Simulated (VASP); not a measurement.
# NaF in VASP: further runs, part 2 of 2

VASP 6.6.1. The steps go on from the part before.

## 3. Work function, PBE

File INCAR:

```
  PREC = Accurate
  ENCUT = 520
  EDIFF = 1E-7
  ISMEAR = 0
  SIGMA = 0.03
  LREAL = F
  LASPH = T
  NELM = 80
  ALGO = Normal
  ISIF = 2
  LWAVE = F
  LCHARG = T
  LDIPOL = T
  IDIPOL = 3
  DIPOL = 0.5 0.5 0.500
  GGA = PE
  LVHAR = T
  LVACPOTAV = T
  KPAR = 2
```

File KPOINTS:

```
Automatic mesh
0
Gamma
  8 8 1
```

File POSCAR:

```
NaF                                     
1.0
    3.3190602400      0.0000000000      0.0000000000
    0.0000000000      3.3190602400      0.0000000000
    0.0000000000      0.0000000000     29.0407900000
  Na              F             
     4     4
Direct
     0.0000000000000000    0.0000000000000000    0.3791550762099645
     0.5000000000000000    0.5000000000000000    0.4594242179133958
     0.0000000000000000    0.0000000000000000    0.5405757820866041
     0.5000000000000000    0.5000000000000000    0.6208449237900355
     0.5000000000000000    0.5000000000000000    0.3782917218538888
     0.0000000000000000    0.0000000000000000    0.4596088838749843
     0.5000000000000000    0.5000000000000000    0.5403911161250158
     0.0000000000000000    0.0000000000000000    0.6217082781461111
```

Potentials or basis: VASP PAW PBE potentials, release 64 (Na_pv, F).

Started as:

```sh
$ cat potpaw_PBE.64/Na_pv/POTCAR potpaw_PBE.64/F/POTCAR > POTCAR
$ mpirun -np 2 vasp_std > vasp.out
```

OUTCAR:

```text
PREC = Accurate
   ENCUT = 520
   EDIFF = 1E-7
   ISMEAR = 0
   LREAL = F
   LASPH = T
   NELM = 80
   ISIF = 2
   GGA = PE

 ion  position               nearest neighbor table
   1  0.000  0.000  0.379-   6 2.34   5 2.35   5 2.35   5 2.35   5 2.35
   2  0.500  0.500  0.459-   6 2.35   6 2.35   6 2.35   6 2.35
   3  0.000  0.000  0.541-   7 2.35   7 2.35   7 2.35   7 2.35
   4  0.500  0.500  0.621-   7 2.34   8 2.35   8 2.35   8 2.35   8 2.35
   5  0.500  0.500  0.378-   1 2.35   1 2.35   1 2.35   1 2.35
   6  0.000  0.000  0.460-   1 2.34   2 2.35   2 2.35   2 2.35   2 2.35
   7  0.500  0.500  0.540-   4 2.34   3 2.35   3 2.35   3 2.35   3 2.35
   8  0.000  0.000  0.622-   4 2.35   4 2.35   4 2.35   4 2.35

  LATTYP: Found a simple tetragonal cell.
 ALAT       =     3.3190602400
 C/A-ratio  =     8.7497025965

  Lattice vectors:

 A1 = (   3.3190602400,   0.0000000000,   0.0000000000)
 A2 = (   0.0000000000,   3.3190602400,   0.0000000000)
 A3 = (   0.0000000000,   0.0000000000,  29.0407900000)

Analysis of symmetry for initial positions (statically):
=====================================================================
[... 190 lines left out ...]
      2     -24.9332      2.00000
      3     -24.7255      2.00000
      4     -24.7255      2.00000
      5     -24.7254      2.00000
      6     -24.7254      2.00000
[... 529 lines left out ...]
     32       7.0553      0.00000
     33       7.0555      0.00000

------------------------ aborting loop because EDIFF is reached ----------------------------------------

  FORCE on cell =-STRESS in cart. coord.  units (eV):
  Direction    XX          YY          ZZ          XY          YZ          ZX
  --------------------------------------------------------------------------------------
  -------------------------------------------------------------------------------------
  Total       -1.1100101     -1.1100101     -0.0990956      0.0000000      0.0000000     -0.0000000
  in kB       -5.5590274     -5.5590274     -0.4962796      0.0000000      0.0000000     -0.0000000
  external PRESSURE =      -3.8714448 kB  Pullay stress =       0.0000000 kB

 VOLUME and BASIS-vectors are now :
 -----------------------------------------------------------------------------
  energy-cutoff  :      520.00
  volume of cell :      319.92
      direct lattice vectors                 reciprocal lattice vectors
     3.319060240  0.000000000  0.000000000     0.301290103  0.000000000  0.000000000
     0.000000000  3.319060240  0.000000000     0.000000000  0.301290103  0.000000000
     0.000000000  0.000000000 29.040790000     0.000000000  0.000000000  0.034434325

 POSITION                                       TOTAL-FORCE (eV/Angst)
 -----------------------------------------------------------------------------------
      0.00000      0.00000     11.01096         0.000000      0.000000     -0.005413
      1.65953      1.65953     13.34204         0.000000      0.000000     -0.000456
      0.00000      0.00000     15.69875        -0.000000      0.000000      0.000456
      1.65953      1.65953     18.02983         0.000000     -0.000000      0.005413
      1.65953      1.65953     10.98589         0.000000      0.000000     -0.004327
      0.00000      0.00000     13.34741         0.000000     -0.000000     -0.004642
      1.65953      1.65953     15.69338         0.000000      0.000000      0.004642
      0.00000      0.00000     18.05490         0.000000     -0.000000      0.004327
 -----------------------------------------------------------------------------------
    total drift:                                0.000000      0.000000      0.000000

  FREE ENERGIE OF THE ION-ELECTRON SYSTEM (eV)
  ---------------------------------------------------
  free  energy   TOTEN  =       -33.9038467947 eV

  energy  without entropy=      -33.9038467947  energy(sigma->0) =      -33.90384679

 vacuum level on the upper side and lower side of the slab         1.489         1.489
```

OSZICAR:

```text
N       E                     dE             d eps       ncg     rms          rms(c)
DAV:   1     0.612504037102E+03    0.61250E+03   -0.28590E+04  1198   0.153E+03
DAV:   2     0.493598756819E+02   -0.56314E+03   -0.54766E+03  1226   0.420E+02
DAV:   3    -0.357132583378E+02   -0.85073E+02   -0.84810E+02  1120   0.181E+02
DAV:   4    -0.383417457590E+02   -0.26285E+01   -0.26224E+01  1161   0.377E+01
[... 19 lines left out ...]
DAV:  24    -0.339038452899E+02   -0.20043E-05   -0.19868E-07   753   0.340E-03    0.249E-04
DAV:  25    -0.339038458917E+02   -0.60179E-06   -0.27235E-08   699   0.267E-03    0.133E-04
DAV:  26    -0.339038462644E+02   -0.37277E-06   -0.12747E-08   729   0.144E-03    0.154E-04
DAV:  27    -0.339038467207E+02   -0.45632E-06   -0.51414E-09   673   0.830E-04    0.105E-04
DAV:  28    -0.339038467947E+02   -0.73946E-07   -0.55000E-09   732   0.941E-04
   1 F= -.33903847E+02 E0= -.33903847E+02  d E =-.487056E-16
```

stdout:

```text
POSCAR found type information on POSCAR NaF
 POSCAR found :  2 types and       8 ions
 scaLAPACK will be used
 LDA part: xc-table for (Slater+PW92), standard interpolation
 POSCAR, INCAR and KPOINTS ok, starting setup
 FFT: planning ... GRIDC
 FFT: planning ... GRID_SOFT
 FFT: planning ... GRID
 WAVECAR not read
 entering main loop
 -----------------------------------------------------------------------------
|                                                                             |
|           W    W    AA    RRRRR   N    N  II  N    N   GGGG   !!!           |
|           W    W   A  A   R    R  NN   N  II  NN   N  G    G  !!!           |
|           W    W  A    A  R    R  N N  N  II  N N  N  G       !!!           |
|           W WW W  AAAAAA  RRRRR   N  N N  II  N  N N  G  GGG   !            |
|           WW  WW  A    A  R   R   N   NN  II  N   NN  G    G                |
|           W    W  A    A  R    R  N    N  II  N    N   GGGG   !!!           |
|                                                                             |
|     Did not find any points to average over, which means that no vacuum     |
|     field-free region was found. Please increase the size of  your cell     |
|     in the dimension of the dipole correction to obtain accurate            |
|     workfunction values.                                                    |
|                                                                             |
 -----------------------------------------------------------------------------
```

It took 2 min on 2 MPI ranks of AMD EPYC 9R45 (Zen 5), shared host; peak memory 0.44 GiB.

Results:

* Free energy: -33.9038 eV
* Largest force: 0.005 eV/Å
* Band gap on the k mesh: 5.62 eV, direct
* Ionisation potential of the upper face: 6.79 eV

Forces on the atoms (eV/Å):
```
Na   0.000  0.000 -0.005
Na   0.000  0.000  0.000
Na   0.000  0.000  0.000
Na   0.000  0.000  0.005
F    0.000  0.000 -0.004
F    0.000  0.000 -0.005
F    0.000  0.000  0.005
F    0.000  0.000  0.004
```
